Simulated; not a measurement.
A trial structure of ScS was built thus: random cell by space group and Wyckoff sites (Cmmm, No. 65). Lengths were set from tabulated atomic sizes, so they are only a guess.

```
Sc S
1.0
     1.98748   -2.07505    0.00000
     1.98748    2.07505    0.00000
     0.00000    0.00000    5.32810
Sc S
1 1
Direct
  0.50000 0.50000 0.50000
  0.00000 0.00000 0.00000
```

The calculation used DFT PBE, scalar-relativistic, plane waves, PAW. Cutoff 420 eV, Gaussian smearing, Γ-centred meshes. Cell and atoms relax first on a coarse mesh and then on a finer one. In between, the cell is made exact in the group found at 0.06 Å. In metals the finer mesh still leaves noise of several meV/atom or more. The steps can't lower the symmetry of their start. Collinear spin is switched on along the way, since trial moments persisted in a coarse test.

A guess keeps its type if space group and coordination stay and the shape of the cell changes little (axis ratios within about 15 %, angles within 6°); the volume may change.

Question: Will the relaxed cell still be of the starting type?

Answer: It doesn't keep its type. The symmetry goes from Cmmm (No. 65) to Pm-3m (No. 221). The end has the caesium chloride type. The volume per atom shrinks by 22.9 %, from 22.0 to 17.0 Å³. The shortest distance goes from 2.87 Å (S–S and Sc–Sc) to 2.80 Å (Sc–S). Counting neighbours within 15 % of an atom's shortest distance, the start has S 4, Sc 4 and the end S 8, Sc 8. In detail, at the end Sc is surrounded by 8 S at 2.80 Å and 6 Sc at 3.24 Å; around S lie 8 Sc at 2.80 Å and 6 S at 3.24 Å.

```
Sc S
1.0
     3.23654    0.00000    0.00000
     0.00000    3.23654    0.00000
     0.00000    0.00000    3.23654
Sc S
1 1
Direct
  0.50000 0.50000 0.50000
  0.00000 0.00000 0.00000
```

Energies over the elements count from the elements' standard structures at the same level, with no fitted energy shifts.

Question: At what energy does it end?

Answer: −1.50 eV/atom. Whether it is stable depends on the other phases of the system, which aren't compared here.

The last run used collinear spin, an 18×18×18 mesh for its 2-atom cell and Gaussian smearing of 0.10 eV. The reference form of S is held partly by dispersion forces, which this level lacks. The magnetic state reached may not be the lowest. Symmetry constrained the relaxation, so the result can be a saddle point.

Wall times with 2 atoms in the input, where recorded: PBE single point (2 runs), 1.1 to 2.2 s each; PBE cell relaxation (3 runs), 1.5 to 47 s each. They ran on one thread of Arm Neoverse V2. Launch command: `dft run input.yaml --threads 1 --pin off --max-ram 2048MiB --backend cpu --events-out ev --progress --plain --runs-dir out`. The times give a sense of scale, and aren't a controlled comparison. The hosts were shared, and the program was a development build.
